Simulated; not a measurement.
Theory: DFT PBE, scalar-relativistic, plane waves, PAW. The screen uses 420 eV, coarse Γ-centred meshes (up to 0.6 Å⁻¹ on the start cell), Gaussian smearing of 0.15 eV, tolerances of 0.08 eV/Å and 0.8 GPa and 16 steps at most, with the symmetry of each start kept. Magnetic atoms start with parallel moments. Energies are free energies per atom, good to about 0.1 eV/atom between metallic cells, end volumes are rough, and groups of ends are read at 0.1 Å.

Two unrelaxed guesses for LaNiBN:

Cell 1.

```
CELL_PARAMETERS angstrom
3.75015 0.00000 0.00000
0.00000 3.76177 0.00000
0.00000 0.00000 7.49001
ATOMIC_POSITIONS crystal
La 0.50000 0.50000 0.13183
La 0.00000 0.00000 0.86817
Ni 0.50000 0.00000 0.50070
Ni 0.00000 0.50000 0.49930
B 0.50000 0.50000 0.66820
B 0.00000 0.00000 0.33180
N 0.50000 0.00000 0.99100
N 0.00000 0.50000 0.00900
```

Cell 2.

```
CELL_PARAMETERS angstrom
3.68481 0.00000 0.00000
0.00000 3.68481 0.00000
0.00000 0.00000 7.94652
ATOMIC_POSITIONS crystal
La 0.00000 0.50000 0.34124
La 0.50000 0.00000 0.65876
Ni 0.00000 0.00000 0.00000
Ni 0.50000 0.50000 0.00000
B 0.00000 0.50000 0.84596
B 0.50000 0.00000 0.15404
N 0.00000 0.50000 0.66344
N 0.50000 0.00000 0.33656
```

Q: Does the order of the two change on relaxation?

A: As given, cell 2 is lower by 1.31 eV/atom. Relaxed, cell 2 is lower by 0.62 eV/atom, so the order holds. Cell 1 goes from Pmmn at 13.2 Å³/atom to P4/nmm at 16.0 Å³/atom and gains 0.74 eV/atom. Cell 2 goes from P4/nmm at 13.5 Å³/atom to P4/nmm at 13.1 Å³/atom and gains 0.05 eV/atom. The closest pair in cell 1 goes from La–N at 2.09 Å to Ni–B at 2.03 Å. At the end: counting B, La or Ni atoms around N (for each partner element, those within 1.25 times its shortest distance or 1.15 times the sum of covalent radii, where it is the nearest in units of that sum or under 1.3), cell 1 has N 4 and cell 2 has N 6.

The starting moments died out in these cells; another start or a finer mesh might hold them.

Of two of the runs behind this (PBE cell relaxation; inputs of 8 atoms), the shorter took 49 s of wall time and the longer 1.7 min, on one thread of Arm Neoverse V1. Launch command: `dft run input.yaml --threads 1 --pin off --max-ram 2560MiB --backend cpu --events-out ev --progress --plain --runs-dir out`. The hosts were shared, and the program was a development build.
